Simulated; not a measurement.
## Relaxing ScAu2

Level of theory: DFT PBE, scalar-relativistic, plane waves, PAW. Cutoff 420 eV, Γ-centred k mesh, Gaussian smearing, no spin polarisation in the final step.

The start puts ScAu2 on the cubic Laves (C15) structure type (Fd-3m, No. 227), with Sc in place of Mg, Au in place of Cu, at a guessed volume.

```
Sc Au
1.0
     0.00000    3.81263    3.81263
     3.81263    0.00000    3.81263
     3.81263    3.81263    0.00000
Sc Au
2 4
Direct
  0.00000 0.00000 0.00000
  0.25000 0.25000 0.25000
  0.62500 0.62500 0.62500
  0.12500 0.62500 0.62500
  0.62500 0.62500 0.12500
  0.62500 0.12500 0.62500
```

Cell and atoms relax at zero pressure; the relaxation can't lower the symmetry of the start. After a coarse first stage the cell is made exact in the group found at 0.06 Å.

The zero of energy is the elements' standard structures at the same level; no fitted shifts are applied.

What does it relax into?

It keeps Fd-3m (No. 227). The result has the cubic Laves (C15) structure. Conventional cell: a = 7.804 Å. Sc has 12 Au at 3.24 Å and 4 Sc at 3.38 Å; Au is coordinated by 6 Au at 2.76 Å and 6 Sc at 3.24 Å.

```xyz
6
Lattice="0.0000 3.9019 3.9019 3.9019 0.0000 3.9019 3.9019 3.9019 0.0000" Properties=species:S:1:pos:R:3 pbc="T T T"
Sc    0.0000    0.0000    0.0000
Sc    1.9509    1.9509    1.9509
Au    4.8774    4.8774    4.8774
Au    4.8774    2.9264    2.9264
Au    2.9264    2.9264    4.8774
Au    2.9264    4.8774    2.9264
```

What are its volume, energy, density and gap?

The volume per atom is 19.80 Å³ and the density is 12.27 g/cm³. The energy over the elements is -0.40 eV/atom and the gap on the 8×8×8 mesh is 0 eV (a metal).

The final run used a 8×8×8 mesh on its 6-atom cell and 0.10 eV smearing. For metals, differences of a few meV/atom aren't resolved. Spin–orbit coupling is left out. Symmetry constrained the relaxation, so the result can be a saddle point. The steps took of the order of 70 core-seconds in all.

Cost: 3 runs of about 1.2 core-minutes in all, on Arm Neoverse V2 (shared hosts).